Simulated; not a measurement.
All numbers below come from an electronic-structure code, DFT PBE, scalar-relativistic, plane waves, PAW. Settings: cutoff 420 eV, Γ-centred meshes spaced at most about 0.3 Å⁻¹, and about 0.25 Å⁻¹ or finer for metals (2π included), Gaussian smearing. No spin polarisation in the final relaxations.

All energies are static (0 K, no zero-point motion). All come from trial cells, and lower structures may exist.

**Question.** Order these relaxed structures of GaSnB by energy, lowest first, with the energy over the lowest of them.
1.

```cif
data_structure
_symmetry_space_group_name_H-M 'P4/nmm:1'
_symmetry_Int_Tables_number 129
_cell_length_a 3.0148
_cell_length_b 3.0148
_cell_length_c 11.4221
_cell_angle_alpha 90.000
_cell_angle_beta 90.000
_cell_angle_gamma 90.000
_cell_volume 103.82
loop_
_atom_site_label
_atom_site_type_symbol
_atom_site_symmetry_multiplicity
_atom_site_Wyckoff_symbol
_atom_site_fract_x
_atom_site_fract_y
_atom_site_fract_z
_atom_site_occupancy
Ga1 Ga 2 c 0.00000 0.50000 0.84903 1
Sn1 Sn 2 c 0.50000 0.00000 0.62865 1
B1 B 2 a 0.50000 0.50000 0.00000 1
```

2.

```cif
data_structure
_symmetry_space_group_name_H-M 'P6_3/mmc'
_symmetry_Int_Tables_number 194
_cell_length_a 3.8780
_cell_length_b 3.8780
_cell_length_c 9.5352
_cell_angle_alpha 90.000
_cell_angle_beta 90.000
_cell_angle_gamma 120.000
_cell_volume 124.18
loop_
_atom_site_label
_atom_site_type_symbol
_atom_site_symmetry_multiplicity
_atom_site_Wyckoff_symbol
_atom_site_fract_x
_atom_site_fract_y
_atom_site_fract_z
_atom_site_occupancy
Ga1 Ga 2 a 0.00000 0.00000 0.00000 1
Sn1 Sn 2 c 0.66667 0.33333 0.75000 1
B1 B 2 d 0.66667 0.33333 0.25000 1
```

3.

```cif
data_structure
_symmetry_space_group_name_H-M 'P4/mmm'
_symmetry_Int_Tables_number 123
_cell_length_a 3.7425
_cell_length_b 3.7425
_cell_length_c 3.9687
_cell_angle_alpha 90.000
_cell_angle_beta 90.000
_cell_angle_gamma 90.000
_cell_volume 55.59
loop_
_atom_site_label
_atom_site_type_symbol
_atom_site_symmetry_multiplicity
_atom_site_Wyckoff_symbol
_atom_site_fract_x
_atom_site_fract_y
_atom_site_fract_z
_atom_site_occupancy
Ga1 Ga 1 d 0.50000 0.50000 0.50000 1
Sn1 Sn 1 a 0.00000 0.00000 0.00000 1
B1 B 1 c 0.50000 0.50000 0.00000 1
```

**Answer.** 1 (0 meV/atom), 3 (61 meV/atom), 2 (137 meV/atom). Forms: 1 P4/nmm; 3 P4/mmm; 2 P6_3/mmc. Counting B atoms around Ga and Sn (those within 1.25 times the shortest such distance or 1.15 times the sum of covalent radii; a plus sign parts nearer from farther groups; the shortest distance is added where it is long for a bond): cell 1 has Ga 4, Sn 4+8 from 4.5 Å; cell 3 has Ga 2, Sn 4 from 2.6 Å; cell 2 has Ga 6 from 3.3 Å, Sn 3. Even the lowest lies +0.55 eV/atom against the elements.

No dispersion correction is applied, so the spacing and binding between layers, chains or molecules are poorly described (P4/nmm), and this can change margins and order among such cells. Cells relaxed within their symmetry can be saddle points. Some candidate types were left out of the draw beforehand, so a known form may be missing.

Timing: 3 of the runs behind this (PBE cell relaxation; inputs of 3 to 6 atoms) took 80 s to 16 min of wall time each, on one thread of Arm Neoverse V1. Launch command: `dft run input.yaml --threads 1 --pin off --max-ram 2560MiB --backend cpu --events-out ev --progress --plain --runs-dir out`. The hosts were shared with other jobs. The program was a development build.
